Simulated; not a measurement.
## AlBW: reading a single point

```
W Al B
1.0
     3.08172    0.00000    0.00000
    -0.00664    3.18645    0.00000
     0.00000    0.00000   22.37586
W Al B
2 2 2
Direct
  0.78051 0.40860 0.62013
  0.25802 0.29207 0.50184
  0.23120 0.42312 0.37987
  0.77385 0.80867 0.44349
  0.28091 0.84130 0.59062
  0.76560 0.89754 0.53828
```

The numbers come from plane-wave PAW DFT: r2SCAN, dipole correction along c, collinear spin, 500 eV, 6×6×1 (shifted by 0.5, 0.5, 0 steps) k points, fermi-dirac occupations (width 0.1 eV). Nothing was relaxed.

No atom carries over 0.3 μB, and the net moment is 0.53 μB a cell; the state need not be the lowest.

Question: What is the formation energy?

Answer: 0.60 eV an atom against the elements' usual phases (free molecules for gases, crystals otherwise, with no correction for O₂ or N₂), so at this geometry it isn't bound against them. Relaxing would lower it.

Question: Which atom feels the largest force, and which way?

Answer: The largest is on W2: 4.21 eV/Å, components (0.62, 3.10, 2.79). It makes 107° with the line to a nearest neighbour, B6 at 2.13 Å.

Question: Which element gives electrons and which takes them?

Answer: Bader charges in e: Al +0.19 to +1.64, B -1.01 to -0.66, W -0.85 to +0.69. In the mean Al gives up most and B takes most.

Question: Is there a gap?

Answer: It is a metal, with about 3.7 states/eV a cell as the mean within 0.25 eV of the Fermi level, mostly W d (60 %) and Al p (18 %).

Origin: a slab in vacuum, so it need not be a known compound. Caveats: the exchange-correlation potential is rough where the density is thin; the k mesh is coarse if the cell is a metal; atoms or cell far from equilibrium; stress is the mean over slab and vacuum.

Timing: the run behind this (6 atoms in its input) needed 6.6 min of wall time on one thread (processor not recorded). The program was a development build.
